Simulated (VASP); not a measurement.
# Settings for Si: band structure

Si, Fd-3m (no. 227), 2 atoms in the cell. SCAN; PAW potentials Si (PBE set). VASP 6.6.1.

Wanted: band energies at the path's corners within 0.02 eV; smallest gap over path and mesh within 0.01 eV.

What the run is for: bands; Route: KPOINTS_OPT.

Caution: the series after EDIFF ran at its loose choice, so their scatter is partly unfinished convergence.

Band energies at the path's corners: the two highest filled and two next bands alone, counted from the valence top.

POSCAR:
```
Si
1.0
    0.0000000000      2.7218511865      2.7218511865
    2.7218511865      0.0000000000      2.7218511865
    2.7218511865      2.7218511865      0.0000000000
Si
2
Direct
    0.5000000000      0.5000000000      0.5000000000
    0.7500000000      0.7500000000      0.7500000000
```

The series start from Plane-wave cutoff (eV): 280; k-point mesh: 6 × 6 × 6; Electronic threshold (eV): 1e-6; Precision mode (PREC): Accurate; Bands in all (NBANDS): 16; Aspherical gradient terms in the spheres (LASPH): yes. Each series keeps the choices made before it, and each single choice may use up half of a tolerance.

## Plane-wave cutoff (eV)

| Plane-wave cutoff (eV) | Band energies at the path's corners, largest deviation (eV) | Smallest gap over path and mesh (eV) |
|---|---|---|
| 200 | 0.034 | 0.843 |
| 240 | 0.015 | 0.842 |
| 280 | 0.012 | 0.836 |
| 320 | 0.005 | 0.839 |
| 390 | 0.001 | 0.839 |
| 490 (reference) | 0.000 | 0.839 |

Chosen: 320, the loosest value from which every tighter one stays within half of the tolerance.

## k-point mesh

| k-point mesh | Band energies at the path's corners, largest deviation (eV) | Smallest gap over path and mesh (eV) |
|---|---|---|
| 2 × 2 × 2 | 0.175 | 0.675 |
| 3 × 3 × 3 | 0.065 | 0.780 |
| 4 × 4 × 4 | 0.026 | 0.819 |
| 5 × 5 × 5 | 0.011 | 0.834 |
| 6 × 6 × 6 | 0.004 | 0.839 |
| 7 × 7 × 7 | 0.002 | 0.841 |
| 9 × 9 × 9 (reference) | 0.000 | 0.844 |

Chosen: 6 × 6 × 6.

## Electronic threshold (eV)

| Electronic threshold (eV) | Band energies at the path's corners, largest deviation (eV) | Smallest gap over path and mesh (eV) | Time (s) |
|---|---|---|---|
| 0.001 | 0.010 | 0.845 | 18 |
| 0.0001 | 0.001 | 0.840 | 21 |
| 1e-5 | 0.003 | 0.840 | 22 |
| 1e-6 | 0.000 | 0.839 | 30 |
| 1e-7 (reference) | 0.000 | 0.839 | 28 |

Chosen: 0.0001.

## Precision mode (PREC)

| Precision mode (PREC) | Band energies at the path's corners, largest deviation (eV) | Smallest gap over path and mesh (eV) | Time (s) |
|---|---|---|---|
| SingleN | 0.018 | 0.828 | 19 |
| Normal | 0.002 | 0.840 | 17 |
| Accurate (reference) | 0.000 | 0.840 | 21 |

Chosen: Normal.

## Bands in all (NBANDS)

| Bands in all (NBANDS) | Band energies at the path's corners, largest deviation (eV) | Smallest gap over path and mesh (eV) | Time (s) |
|---|---|---|---|
| 6 | 0.001 | 0.835 | 9.4 |
| 7 | 0.003 | 0.833 | 9.7 |
| 8 | 0.003 | 0.834 | 9.6 |
| 10 | 0.009 | 0.841 | 11 |
| 16 | 0.007 | 0.840 | 17 |
| 26 (reference) | 0.000 | 0.835 | 27 |

Chosen: 16.

All of these runs have EDIFF = 0.0001, as chosen above, so part of the differences may be unfinished self-consistency or another electronic state.

## Aspherical gradient terms in the spheres (LASPH)

| Aspherical gradient terms in the spheres (LASPH) | Band energies at the path's corners, largest deviation (eV) | Smallest gap over path and mesh (eV) | Time (s) |
|---|---|---|---|
| no | 0.000 | 0.840 | 14 |
| yes (reference) | 0.000 | 0.840 | 17 |

Chosen: no.

## All choices together

| Input | Band energies at the path's corners, largest deviation (eV) | Smallest gap over path and mesh (eV) | Time (s) |
|---|---|---|---|
| the program's defaults (naive) | 0.031 | 0.818 | 5.2 |
| chosen settings | 0.004 | 0.840 | 14 |
| reference settings throughout | 0.000 | 0.841 | 364 |

The tolerance is met.

## The input

INCAR:
```
METAGGA = SCAN ; ISMEAR = 0
SIGMA = 0.03 ; LWAVE = False
LCHARG = False ; NBANDS = 16
PREC = Normal ; LASPH = False
LREAL = False ; ALGO = Normal
EDIFF = 1E-4 ; NELM = 120
GGA_COMPAT = False ; ENCUT = 320
EFERMI = MIDGAP ; LMIXTAU = True
```

KPOINTS:
```
Automatic mesh
0
Gamma
  6 6 6
  0 0 0
```

KPOINTS_OPT:
```
path GXWKGLUWLK,UX
8
line-mode
reciprocal
 0.0000000000  0.0000000000  0.0000000000  G
 0.5000000000  0.0000000000  0.5000000000  X

 0.5000000000  0.0000000000  0.5000000000  X
 0.5000000000  0.2500000000  0.7500000000  W

 0.5000000000  0.2500000000  0.7500000000  W
 0.3750000000  0.3750000000  0.7500000000  K

 0.3750000000  0.3750000000  0.7500000000  K
 0.0000000000  0.0000000000  0.0000000000  G

 0.0000000000  0.0000000000  0.0000000000  G
 0.5000000000  0.5000000000  0.5000000000  L

 0.5000000000  0.5000000000  0.5000000000  L
 0.6250000000  0.2500000000  0.6250000000  U

 0.6250000000  0.2500000000  0.6250000000  U
 0.5000000000  0.2500000000  0.7500000000  W

 0.5000000000  0.2500000000  0.7500000000  W
 0.5000000000  0.5000000000  0.5000000000  L

 0.5000000000  0.5000000000  0.5000000000  L
 0.3750000000  0.3750000000  0.7500000000  K

 0.6250000000  0.2500000000  0.6250000000  U
 0.5000000000  0.0000000000  0.5000000000  X
```

Commands:
```
cat potpaw_PBE.64/Si/POTCAR > POTCAR
mpirun -np 1 vasp_std > vasp.out
```

Limits: SCAN gaps are mostly well below measured ones; 8 points a segment give these numbers, but are too few to draw the bands.

The chosen input took VASP 6.6.1 14 s on 1 core (Intel Xeon 6975P-C (Granite Rapids)), a shared host.

## An input that fails: one k point for a small cell

It runs to its end, but against the unchanged starting input it is off by 0.526 eV in the band energies at the path's corners, 0.485 eV in the smallest gap over path and mesh.

k mesh: 6 × 6 × 6 becomes 1 × 1 × 1.

Changes against the starting input:
```
- NELM = 120
+ NELM = 65
```
